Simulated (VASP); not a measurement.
# From an unnamed-code input to VASP: InGaN$_{2}$ (ordered alloy on zincblende lattice)

Unnamed-code input

```yaml
crystal:
  lattice:
    - [1.6771431273, 0.968299036, 5.523529696]
    - [-1.6771431273, 0.968299036, 5.523529696]
    - [0.0, -1.9365980721, 5.523529696]
  atoms:
    - { symbol: Ga, position: [0.9989676315, -0.0010323685, -0.0010323685] }
    - { symbol: In, position: [0.4994718088, 0.4994718088, 0.4994718088] }
    - { symbol: "N", position: [0.3684123773, 0.3684123773, 0.3684123773] }
    - { symbol: "N", position: [0.8831481825, 0.8831481825, 0.8831481825] }
kpoints:
  mp_grid: { grid: [8, 8, 8] }
  band_path:
    path:
      - [[0.0, 0.0, 0.0], [0.5, 0.0, 0.0], [0.5, 0.1871544208, -0.1871544208]]
      - [[0.8128455792, 0.5, 0.1871544208], [0.5, 0.5, 0.5], [0.0, 0.0, 0.0], [0.3435772104, 0.0, -0.3435772104]]
      - [[0.6564227896, 0.3435772104, 0.0], [0.5, 0.5, 0.0], [0.6564227896, 0.6564227896, 0.1871544208], [0.5, 0.5, 0.5]]
      - [[0.5, 0.0, 0.0], [0.8128455792, 0.3435772104, 0.3435772104]]
    npoints: 10
hamiltonian:
  xc: pbe
scf:
  occupations: { method: fermi_dirac, width: 0.02 }
  n_extra_bands: 5
output:
  forces: true
  stress: true
  eigenvalues: true
```

Write VASP inputs for this cell and level of theory.



INCAR

```
ENCUT = 520
NBANDS = 26
ISMEAR = -1
NSW = 0
LWAVE = .FALSE.
NELM = 120
PREC = Accurate
LCHARG = .FALSE.
SIGMA = 0.02
LASPH = .TRUE.
EDIFF = 1E-7
ISIF = 2
LREAL = .FALSE.
GGA = PE
IBRION = -1
```

KPOINTS

```
KPOINTS created by Atomic Simulation Environment
0
Gamma
8 8 8
0 0 0
```

KPOINTS_OPT

```
special points
10
Reciprocal
0.0000000000 0.0000000000 0.0000000000 1
0.5000000000 0.0000000000 0.0000000000 1
0.5000000000 0.1871544208 -0.1871544208 1
0.8128455792 0.5000000000 0.1871544208 1
0.5000000000 0.5000000000 0.5000000000 1
0.3435772104 0.0000000000 -0.3435772104 1
0.6564227896 0.3435772104 0.0000000000 1
0.5000000000 0.5000000000 0.0000000000 1
0.6564227896 0.6564227896 0.1871544208 1
0.8128455792 0.3435772104 0.3435772104 1
```

POSCAR

```
Ga In N
 1.0000000000000000
     1.6771431273438184    0.9682990360414843    5.5235296960163058
    -1.6771431273438184    0.9682990360414843    5.5235296960163058
     0.0000000000000000   -1.9365980720829685    5.5235296960163058
 Ga  In  N
   1   1   2
Cartesian
  1.6771431273438184  0.9682990360414842  5.5064227419356051
 -0.0000000000000000  0.0000000000000000  8.2765421041966842
 -0.0000000000000000 -0.0000000000000000  6.1048101186065225
  0.0000000000000001 -0.0000000000000001 14.6342856353631028
```

VASP ran with the recommended PBE PAW datasets (36 valence electrons in the cell). Other inputs would serve too.

```csv
,unnamed code,VASP
gap between bands v and c,0.23 eV,0.21 eV
least direct gap,0.23 eV,0.21 eV
pressure,4.8 GPa,5.0 GPa
largest force,0.11 eV/Å,0.09 eV/Å
```

Datasets and cutoffs are each program's own. VASP's cell holds 36 valence electrons and the unnamed code's 36. The unnamed code's stress includes a Pulay correction; VASP's doesn't. The unnamed code solved a whole band path, VASP its corner points and band edges.

Cost: the PBE single point behind this (4 atoms in its input) took 4.3 min of wall time on one MPI rank of Intel Xeon Platinum 8488C. Launch command: `mpirun -np 1 vasp_std`. The host was shared, so the time is rough.
